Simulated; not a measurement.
**One slab under several functionals: fcc Ag (100), 5 layers**

All-electron LAPW, scalar-relativistic, no spin–orbit coupling; no spin polarisation. Each functional has its own bulk lattice constant and relaxed 1×1 slab, with 16 to 20 Å of vacuum and a dipole correction.

```tsv
functional	area (Å²)	γ (J/m²)	Φ (eV)	Δd12 (%)
LDA	8.01	1.30	?	-2.4
PBEsol	8.22	1.11	4.35	-2.2
PBE	8.60	0.81	?	-2.2
r²SCAN	8.42	1.00	4.18	-2.2
```

What belongs in the row "LDA", column "Φ (eV)"?

4.68.

Give the missing entry: row "PBE", column "Φ (eV)".

4.25.

Time and hardware: 12 timed runs behind this took 7.2 s to 5.4 min of wall time each (median 52 s), on 2 threads of various Arm Neoverse and Intel Xeon processors. Shared hosts; development build.
